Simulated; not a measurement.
Equation of state of antimony, omega (AlB2-type)

Theory: DFT, BLYP, plane waves (420 eV) with PAW, scalar-relativistic. (PAW data from PBE, frozen cores regenerated.)

The cell is scaled uniformly from the relaxed one, with fractional coordinates and shape fixed. Energies are extrapolated to zero smearing, pressures are those at the given smearing. Magnetic state: spin not included.

```tsv
V (Å³/atom)	E − E₀ (meV/atom)	P (GPa)
26.843	70.4	7.25
28.063	27.8	4.24
29.283	5.8	1.84
30.503	0.1	-0.08
31.723	7.3	-1.60
32.943	24.9	-2.82
34.163	50.7	-3.80
```

(1) Fit a third-order Birch-Murnaghan equation.

Answers

(1) V₀ = 30.39 Å³/atom, B₀ = 43 GPa, B₀′ = 4.7.

Time and hardware: 7 timed runs behind this (BLYP equation of state) took 2.9 to 4.8 s of wall time each (median 4.4 s), on 2 threads of Arm Neoverse V1. Shared hosts; development build.
